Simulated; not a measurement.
The base level is DFT PBE, scalar-relativistic, plane waves, PAW. All cells share a 420 eV cutoff and Γ-centred k meshes spaced about 0.3 Å⁻¹ or finer (0.25 for metals, 2π included). No spin polarisation.

Structures of Ga₂SnO₄, relaxed with PBE:

A.

```
Ga Sn O
1.0
     0.00000    4.47750    4.47750
     4.47750    0.00000    4.47750
     4.47750    4.47750    0.00000
Ga Sn O
4 2 8
Direct
  0.12500 0.12500 0.62500
  0.12500 0.12500 0.12500
  0.12500 0.62500 0.12500
  0.62500 0.12500 0.12500
  0.50000 0.50000 0.50000
  0.75000 0.75000 0.75000
  0.89577 0.89577 0.89577
  0.93732 0.35423 0.35423
  0.89577 0.89577 0.31267
  0.35423 0.93732 0.35423
  0.35423 0.35423 0.35423
  0.89577 0.31267 0.89577
  0.35423 0.35423 0.93732
  0.31267 0.89577 0.89577
```

B.

```
Ga Sn O
1.0
    -2.21573    2.21573    5.66911
     2.21573   -2.21573    5.66911
     2.21573    2.21573   -5.66911
Ga Sn O
2 1 4
Direct
  0.25000 0.75000 0.50000
  0.75000 0.25000 0.50000
  0.50000 0.50000 0.00000
  0.58745 0.09856 0.00000
  0.41255 0.41255 0.51111
  0.90144 0.90144 0.48889
  0.09856 0.58745 0.00000
```

With PBE the energies per atom relative to A are: B −13 meV.

Question: What do the differences become with r2SCAN (500 eV) at these PBE geometries?

Answer: Two of them come within 10 meV/atom on cells that aren't relaxed at this level, so their order isn't resolved.

```tsv
cell	group	coarse PBE screen (meV/atom, to 10)	PBE, fine mesh (meV/atom)	r2SCAN at the PBE cell (meV/atom)	r2SCAN pressure (GPa)	gap PBE (eV)	gap r2SCAN (eV)
A	Fd-3m	0	0	0	-6.3	1.34	1.60
B	I-42m	-10	-13	8	-4.7	1.48	1.80
```

Energies count from A, gaps are read on the mesh, and pressure is positive in compression.

Kohn–Sham gaps at this level usually fall short of measured ones. Cells relaxed within their symmetry can be saddle points.

Wall-clock times with 7 to 14 atoms in the input, where recorded: r2SCAN single point (2 runs), 16 to 39 s each; PBE cell relaxation (2 runs), 31 to 45 s each. They ran on one thread of Intel Xeon 6975P-C (Granite Rapids). Launch command: `dft run input.yaml --threads 1 --pin off --max-ram 2560MiB --backend cpu --events-out ev --progress --plain --runs-dir out`. This isn't a like-for-like benchmark. The hosts were shared with other jobs. The program was a development build.
